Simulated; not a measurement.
These are results of an electronic-structure code, DFT PBE, scalar-relativistic, plane waves, PAW, not measurements. Settings: cutoff 420 eV, Γ-centred meshes spaced at most about 0.3 Å⁻¹, and about 0.25 Å⁻¹ or finer for metals (2π included), Gaussian smearing. Spin is collinear in cells that carry moments; the others ran without spin or lost their moments.

Temperature and zero-point effects are left out.

Task: Which of these relaxed structures of Ti4Pb is the lowest in energy?
A. (no moments) Space group Pm-3m (No. 221), cubic, a = 4.707 Å. Around Ti on a site of symmetry m-3m lie 6 Ti at 2.35 Å; Ti on a site of symmetry 4/mmm is surrounded by 2 Ti at 2.35 Å, 4 Pb at 3.33 Å and 8 Ti at 3.33 Å; Pb is surrounded by 12 Ti at 3.33 Å.
B. (parallel moments up to 0.7 μB) Space group Im-3m (No. 229), cubic, a = 6.265 Å. Ti has 2 Pb at 2.71 Å and 6 Ti at 3.13 Å; Pb has 8 Ti at 2.71 Å.
C. (no moments) Space group P-3m1 (No. 164), trigonal, a = 3.111 Å, c = 11.560 Å. Ti on its first site has 3 Ti at 2.80 Å, 3 Pb at 3.07 Å and 6 Ti at 3.11 Å; around Ti on its second site lie 6 Ti at 2.80–2.90 Å and 6 Ti at 3.11 Å; Pb is surrounded by 6 Ti at 3.07 Å and 6 Pb at 3.11 Å.

Result: C. The next of these, A, lies 0.62 eV/atom higher. Counting all near atoms (those within 1.25 times the shortest distance at each site; a plus sign parts nearer from farther groups; a slash parts the counts of unlike sites): C has Ti 12, Pb 12; A has Ti 2/6, Pb 12+8; B has Ti 2+6, Pb 8. All come from invented guesses. Shaken at random and relaxed again, C falls into a cell with space group C2/m (No. 12), 29 meV/atom lower and the lowest form computed, so it is a saddle point or a shallow minimum. Even the lowest of the cells shown lies +0.11 eV/atom against the elements.

Spin–orbit coupling, which can matter for Pb, is left out. Another magnetic order may lie lower. Cells without such a test can be saddle points. Some candidate types were left out of the draw beforehand, so a known form may be missing.
